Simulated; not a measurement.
# Si3As2 (P-3m1) at 2 levels of theory

One geometry, relaxed with PBE; plane waves with PAW potentials, scalar-relativistic. No spin polarisation. Gaps are the least over mesh and band path; pressure is positive in compression.

```
Si As
1.0
     3.74212    0.00000    0.00000
    -1.87106    3.24077    0.00000
     0.00000    0.00000   20.40304
Si As
6 4
Cartesian
  0.0000 2.1605 10.6213
  1.8711 1.0803 9.7818
  1.8711 1.0803 7.4306
  0.0000 2.1605 12.9724
  0.0000 0.0000 1.1687
  0.0000 0.0000 19.2343
  0.0000 0.0000 14.0551
  0.0000 0.0000 6.3479
  0.0000 2.1605 2.2461
  1.8711 1.0803 18.1569
```

```tsv
level	cutoff (eV)	k mesh	gap (eV)	pressure (GPa)
PBE	420	12×12×2	0.87	0.0
```

Task: What comes out on the same cell with r2SCAN?

Result:
```
 level  cutoff (eV)   k mesh  gap (eV)  pressure (GPa)
r2SCAN          500  12×12×2      1.11            -1.7
```

The cell holds layers, chains or molecules and no dispersion correction was added, so their binding is poorly described.

The cell was found from a proposed guess, not taken from experiment.

Time and hardware: 4 of the runs behind this (inputs of 10 atoms) needed 34 s to 8.6 min of wall time each, on one thread of Intel Xeon Platinum 8259CL (Skylake/Cascade Lake). The hosts were shared, so the times are rough. The program was a development build.
